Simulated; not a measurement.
## Hg2I: competing structures

Level of theory: DFT PBE, scalar-relativistic, plane waves, PAW. Settings: cutoff 420 eV, Γ-centred meshes spaced at most about 0.3 Å⁻¹, and about 0.25 Å⁻¹ or finer for metals (2π included), Gaussian smearing. No spin polarisation.

The zero of energy is the elements' standard structures at the same level; no fitted shifts are applied. The references include crystalline Hg.

These are static total energies at zero pressure. Only the structures computed here compete, so a lower one can exist. The k mesh leaves some 4 meV/atom of noise in the energy of each metallic cell. Weakly bound directions are ill-defined at this level, which has no dispersion term (P6/mmm, Cmcm), and this can change margins and order among such cells. These runs have no spin–orbit coupling, which can matter for Hg and I. Kohn–Sham gaps at this level usually fall short of measured ones. The missing spin–orbit coupling can work the other way here. In P-3m1, Cmmm an odd number of electrons in the primitive cell allows no gap without spin; a larger cell or a magnetic state could open one. The reference form of I is held partly by dispersion forces, which this level lacks.

Invented guesses were relaxed alike, and ends that match in structure were merged. ΔE counts from the first row. Coordination counts I atoms around Hg (those within 1.25 times the shortest such distance or 1.15 times the sum of covalent radii; a plus sign parts nearer from farther groups; the shortest distance is added where it is long for a bond; a slash parts the counts of unlike sites). The ends were matched against large subsets of the Crystallography Open Database and the Materials Project, so a missing match doesn't prove that a structure is unreported.

| # | reached from | type and space group | atoms | Å³/atom | coordination | ΔE (meV/atom) | gap on mesh (eV) | in databases |
| --- | --- | --- | --- | --- | --- | --- | --- | --- |
| 1 | PtS2 type (P-3m1) | P-3m1 (No. 164) | 3 | 32.9 | Hg 3 from 3.3 Å | 0 | 0.00 | no match |
| 2 | PtO2 type (P6_3mc) | P6_3mc (No. 186) | 6 | 33.4 | Hg 3 from 3.2 Å/3 from 3.5 Å | 36 | 0.00 | no match |
| 3 | random cell | P6/mmm (No. 191) | 6 | 65.2 | Hg 1/6 from 5.3 Å | 41 | 1.68 | no match |
| 4 | random cell | Cmmm (No. 65) | 3 | 39.6 | Hg 4 from 3.4 Å | 47 | 0.00 | no match |
| 5 | Cs2Se type (Cmcm) | Cmcm (No. 63) | 6 | 32.8 | Hg 2/6 from 3.9 Å | 78 | 0.00 | no match |
| 6 | random cell | P4_2/nmc (No. 137) | 6 | 41.7 | Hg 2+2 from 3.4 Å | 83 | 0.00 | no match |

The lowest: Space group P-3m1 (No. 164), trigonal, a = 4.421 Å, c = 5.831 Å. Hg is surrounded by 3 Hg at 2.99 Å and 3 I at 3.33 Å; I has 6 Hg at 3.33 Å. Its energy over the elements is −0.14 eV/atom. A negative formation energy is needed for stability but isn't enough: competing phases decide. An observed structure of this formula, if there is one, may be missing.

```
CELL_PARAMETERS angstrom
4.42147 0.00000 0.00000
-2.21074 3.82911 0.00000
0.00000 0.00000 5.83132
ATOMIC_POSITIONS crystal
Hg 0.33333 0.66667 0.36629
Hg 0.66667 0.33333 0.63371
I 0.00000 0.00000 0.00000
```

The second: Space group P6_3mc (No. 186), hexagonal, a = 4.346 Å, c = 12.253 Å. Hg on its first site has 3 Hg at 3.01 Å and 3 I at 3.23 Å; around Hg on its second site lie 3 Hg at 3.01 Å and 3 I at 3.48 Å; I is surrounded by 3 Hg at 3.23 Å and 3 Hg at 3.48 Å. Counting I atoms around Hg, the first has Hg 3 from 3.3 Å and the second has Hg 3 from 3.2 Å/3 from 3.5 Å. Cells relaxed within their symmetry can be saddle points. Some structure types and database cells were kept out of the candidates from the start, so a known form may be missing.
